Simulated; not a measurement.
## Computed properties of MgI2 (1T monolayer)

All numbers come from a PAW code. The calculation is non-magnetic, and the structure need not be a phase that has been made.

A free-standing 1T monolayer of MgI2, relaxed with r2SCAN. In-plane lattice: a = 4.189 Å, b = 4.189 Å, γ = 120.0°; thickness between the outer nuclei 3.33 Å. Mg has 6 I at 2.94 Å; I has 3 Mg at 2.94 Å.

```yaml
crystal:
  lattice:
    - [4.18881, 0.00000, 0.00000]
    - [-2.09440, 3.62761, 0.00000]
    - [0.00000, 0.00000, 30.41472]
  atoms:
    - { symbol: Mg, position: [0.00000, 0.00000, 0.29591] }
    - { symbol: I, position: [0.33333, 0.66667, 0.35066] }
    - { symbol: I, position: [0.66667, 0.33333, 0.24116] }
```
Periodic in the plane only; c spans the vacuum.

Relaxed lattice by functional, symmetry kept:
```json
{"functional": "PBE", "k mesh": "6×6×1", "a (Å)": "4.207", "thickness (Å)": "3.35"}
{"functional": "r2SCAN", "k mesh": "6×6×1", "a (Å)": "4.189", "thickness (Å)": "3.33"}
{"functional": "PBEsol", "k mesh": "6×6×1", "a (Å)": "4.129", "thickness (Å)": "3.34"}
{"functional": "LDA", "k mesh": "6×6×1", "a (Å)": "4.071", "thickness (Å)": "3.31"}
{"functional": "HSE06", "k mesh": "6×6×1", "a (Å)": "4.179", "thickness (Å)": "3.31"}
```

Band edges at fixed r2SCAN geometry:
```csv
level,k mesh,gap (eV),kind,edges,least direct gap (eV)
LDA,12×12×1,3.52,indirect,Γ → M,3.84
PBE,12×12×1,3.67,indirect,Γ → M,4.04
PBE+SOC,12×12×1,3.32,indirect,Γ → M,3.69
r2SCAN,12×12×1,4.30,indirect,Γ → M,4.74
r2SCANh,6×6×1,4.87,indirect,Γ → M,5.32
HSE06,6×6×1,4.63,indirect,Γ → M,5.06
HSE06+SOC,6×6×1,4.25,indirect,Γ → M,4.68
PBE0,6×6×1,5.34,indirect,Γ → M,5.75
```
PBE: smearing of 0.02 eV; the others have fixed occupations.
Wave cutoffs: 420 eV, 500 eV (r2SCAN, r2SCANh). Set aside, since their points miss a band edge that the other levels read or their mesh is too coarse: Hartree-Fock.

HSE06 gives an indirect gap of 4.63 eV, from Γ to M; the least direct gap is 5.06 eV at Γ. Spin-orbit coupling changes the PBE gap by -0.35 eV, to 3.32 eV. Spin-orbit coupling changes the HSE06 gap by -0.38 eV, to 4.25 eV.

r2SCAN covers 66 % of the step from PBE to HSE06. Spin-orbit coupling moves the least or the direct gap by up to 0.38 eV, so it has to be included where a tenth of an eV counts. All these functionals give a gap of the same kind, indirect.

Only the levels marked +SOC include spin-orbit coupling.

The meshes of the hybrids are coarse, so their gaps aren't converged to the digits shown.

Cost: 13 timed runs behind this (inputs of 3 atoms) needed 7.6 s to 2.7 min of wall time each (median 16 s), on 2 threads of AMD EPYC 7R13 (Zen 3), plus one NVIDIA H100 GPU for 10 of the runs. Among them: LDA single point, 7.6 s on 2 threads; PBEsol relaxation, 8.5 s on one NVIDIA H100 GPU, with 2 threads; PBE relaxation, 16 s on one NVIDIA H100 GPU, with 2 threads; r2SCAN single point, 19 s on 2 threads; HSE06 single point, 42 s on one NVIDIA H100 GPU, with 2 threads; HSE06 relaxation, 2.7 min on one NVIDIA H100 GPU, with 2 threads. This isn't a like-for-like benchmark. The hosts were shared, so the times are rough. The program was a development build.
